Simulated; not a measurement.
**Relaxing strontium (bcc)**

Method: DFT, BLYP, plane waves (420 eV) with PAW, scalar-relativistic. (PAW data from PBE, frozen cores regenerated.)

k-point mesh 9×9×9, Fermi-Dirac smearing 0.1 eV, no spin polarisation. Cell and atoms relax.

Starting structure:

```yaml
crystal:
  lattice:
    - [-2.4147147952, 2.4147147952, 2.4147147952]
    - [2.4147147952, -2.4147147952, 2.4147147952]
    - [2.4147147952, 2.4147147952, -2.4147147952]
  atoms:
    - { symbol: Sr, position: [0.0, 0.0, 0.0] }
hamiltonian:
  xc: blyp
  pseudopotentials:
    kind: paw
    paw:
      Sr: "pseudopotentials/Sr.paw"
basis:
  ecutwfc: 420
  fft_grid_basis: typed
kpoints:
  mp_grid: { grid: [9, 9, 9], shift: [0, 0, 0] }
magnetization:
  spin_polarized: false
scf:
  occupations: { method: fermi_dirac, width: 0.1 }
relax:
  max_steps: 60
  f_tol: 0.01
  cell: {}
output:
  write_density: true
  write_potential: true
  elf: true
  volumetric_format: npy
```

Problem. What cell does the relaxation end in?

Solution. Im-3m with a = 4.808 Å; 55.56 Å³ per atom against 56.32 at the start (-1.4 %).

Problem. How much energy does the relaxation gain?

Solution. 0.3 meV per atom.

Path of the relaxation (the plane waves are chosen anew near the end, which can shift the energy a little):

```json
{"step": "0", "E − E(final) (meV/atom)": "0.33", "V (Å³/atom)": "56.319", "P (GPa)": "-0.14", "max force (eV/Å)": "0.000"}
{"step": "1", "E − E(final) (meV/atom)": "0.17", "V (Å³/atom)": "56.107", "P (GPa)": "-0.10", "max force (eV/Å)": "0.000"}
{"step": "2", "E − E(final) (meV/atom)": "-0.01", "V (Å³/atom)": "55.558", "P (GPa)": "0.00", "max force (eV/Å)": "0.000"}
{"step": "3", "E − E(final) (meV/atom)": "0.00", "V (Å³/atom)": "55.558", "P (GPa)": "0.00", "max force (eV/Å)": "0.000"}
```

Timing: the BLYP relaxation behind this took 1.6 s of wall time on 2 threads (processor not recorded). The program was a development build.
